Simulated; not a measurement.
# Structure optimisation: rhodium, hcp

These are results of an electronic-structure code, DFT, r2SCAN, plane waves (500 eV) with PAW, scalar-relativistic, not measurements. (PAW data from PBE, frozen cores regenerated.)

k-point mesh 13×13×7, Fermi-Dirac smearing 0.05 eV, starting moments 1.00 ×2 μB. Cell and atoms relax.

Starting structure:

```
Rh
1.0
     2.68919    0.00000    0.00000
    -1.34460    2.32891    0.00000
     0.00000    0.00000    4.39145
Rh
2
Cartesian
  0.0000 1.5526 1.0979
  1.3446 0.7763 3.2936
```

Problem. What cell does the relaxation end in?

Solution. P6_3/mmc with a = 2.701 Å, c = 4.358 Å (c/a = 1.613); 13.77 Å³ per atom against 13.75 at the start (0.1 %).

Problem. How much energy does the relaxation gain?

Solution. 1.1 meV per atom.

Path of the relaxation (the plane waves are chosen anew near the end, which can shift the energy a little):

```json
{"step": "0", "E − E(final) (meV/atom)": "1.14", "V (Å³/atom)": "13.752", "P (GPa)": "0.33", "max force (eV/Å)": "0.000"}
{"step": "1", "E − E(final) (meV/atom)": "0.02", "V (Å³/atom)": "13.781", "P (GPa)": "-0.25", "max force (eV/Å)": "0.000"}
{"step": "2", "E − E(final) (meV/atom)": "0.01", "V (Å³/atom)": "13.761", "P (GPa)": "0.18", "max force (eV/Å)": "0.000"}
{"step": "3", "E − E(final) (meV/atom)": "0.00", "V (Å³/atom)": "13.769", "P (GPa)": "0.00", "max force (eV/Å)": "0.000"}
{"step": "4", "E − E(final) (meV/atom)": "0.00", "V (Å³/atom)": "13.769", "P (GPa)": "0.00", "max force (eV/Å)": "0.000"}
```

Problem. Which magnetic state does it end in?

Solution. non-magnetic.

A run of the r2SCAN relaxation behind this (2 atoms in its input) needed 2.8 min (wall time) on 2 threads of Intel Xeon Platinum 8259CL (Skylake/Cascade Lake), with a peak memory of 0.5 GiB. The command was `dft run input.yaml --threads 2 --pin off --max-ram 6144MiB --backend cpu --events-out ev --progress --plain --runs-dir out`. The host was shared with other jobs. The program was a development build.
